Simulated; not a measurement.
# RbYbO2 (NaFeO2 type): zero-pressure volume and bulk modulus with BLYP

One table from this session's results is given with a row withheld; the runs are named, their logs left out.

Method: DFT BLYP with U = 6 eV on Yb 4f, scalar-relativistic, plane waves, PAW.

3 further runs of the same task are left out: 1 that didn't finish, 2 set aside as unsound or not needed.

**The system as given**

The structure is trigonal, space group R-3m (No. 166). The conventional cell has a = 3.413 Å, b = 3.413 Å, c = 19.202 Å, α = 90.00°, β = 90.00°, γ = 120.00°. Rb (site symmetry -3m) is surrounded by 6 O at 2.86 Å. Yb (site symmetry -3m) is surrounded by 6 O at 2.27 Å. O (site symmetry 3m) has 3 Yb at 2.27 Å and 3 Rb at 2.86 Å as nearest neighbours.

Structure file:

```
Rb Yb O
1.0
     1.70670    0.98536    6.40058
    -1.70670    0.98536    6.40058
     0.00000   -1.97072    6.40058
Rb Yb O
1 1 2
Direct
  0.50000 0.50000 0.50000
  0.00000 0.00000 0.00000
  0.27461 0.27461 0.27461
  0.72539 0.72539 0.72539
```

At PBE+U (U_eff = 6 eV on Yb 4f), an earlier run found 3.88 GPa for this cell of 16.146 Å³/atom (8×8×8 mesh), gap on the mesh 2.10 eV, moments in the atoms' spheres Yb 0.96 μB. The cell is compressed at this level.

The first run:

Contents of input.yaml:

```yaml
crystal:
  lattice:
    - [1.7066964437, 0.9853616512, 6.400576013]
    - [-1.7066964437, 0.9853616512, 6.400576013]
    - [0.0, -1.9707233023, 6.400576013]
  atoms:
    - { symbol: Rb, position: [0.5, 0.5, 0.5] }
    - { symbol: Yb, position: [0.0, 0.0, 0.0], spin: 1.05 }
    - { symbol: O, position: [0.2746073659, 0.2746073659, 0.2746073659] }
    - { symbol: O, position: [0.7253926341, 0.7253926341, 0.7253926341] }
basis:
  ecutwfc: 420
  ecutrho_ratio: 4
kpoints:
  mp_grid: { grid: [8, 8, 8] }
hamiltonian:
  xc: blyp
  hubbard: { sites: [{ species: Yb, l: f, u_eff: 6.0 }] }
scf:
  occupations: { method: gaussian, width: 0.05 }
  lower_state_search: "off"
output:
  forces: true
  stress: true
  eigenvalues: true
  populations: true
magnetization:
  spin_polarized: true
relax:
  f_tol: 0.02
  max_steps: 40
  cell: { stress_tol: 0.2, fix: [volume] }
checkpoint:
  read: start.run
  write: ck
  compress: false
  write_wavefunctions: false
  write_every: 100000
```

start.run holds the state of a PBE+U run on this cell.

Started as:

```bash
$ dft run input.yaml --threads 4 --pin off --max-ram 6144MiB --backend cpu --events-out ev --progress --plain --runs-dir out
```

Steps of the session up to this table: At the given cell; Stepping to 16.912 Å³/atom; Stepping to 17.438 Å³/atom; Stepping to 17.442 Å³/atom; Volume × 0.98 of the new zero; Volume × 1.02 of the new zero; Volume × 0.96 of the new zero; Volume × 1.04 of the new zero.

One table of the session follows, with a row left open; its other results are not shown here.

It belongs to the step «Energy and pressure against volume». 

```
volume (Å³/atom)  energy (meV/atom)  pressure (GPa)
          16.744               7.21            3.44
          17.093                  ?               ?
          17.442               0.00            0.00
          17.791               1.65           -1.45
          18.140               6.26           -2.74
```

Q: Estimate the row for volume (Å³/atom) = 17.093 from the others.

Worked estimate for «energy (meV/atom)». A straight line through the neighbours (16.744, 7.21) and (17.442, 0.00) gives 7.21 + (0.00 − 7.21) × (17.093 − 16.744) / (17.442 − 16.744) = 3.60; a parabola fitted to 3 rows on both sides gives 1.85.

As computed: energy (meV/atom): 1.71; pressure (GPa): 1.62. In «energy (meV/atom)» the line misses by +1.89 and the parabola by +0.14.

Wall times with 4 atoms in the input, where recorded: BLYP+U fixed-volume relaxation (8 runs), 17 to 34 s each; PBE+U fixed-volume relaxation, 32 s. They ran on 4 threads of Arm Neoverse V1. The times give a sense of scale, and aren't a controlled comparison. The hosts were shared, so the times are rough. The program was a development build.
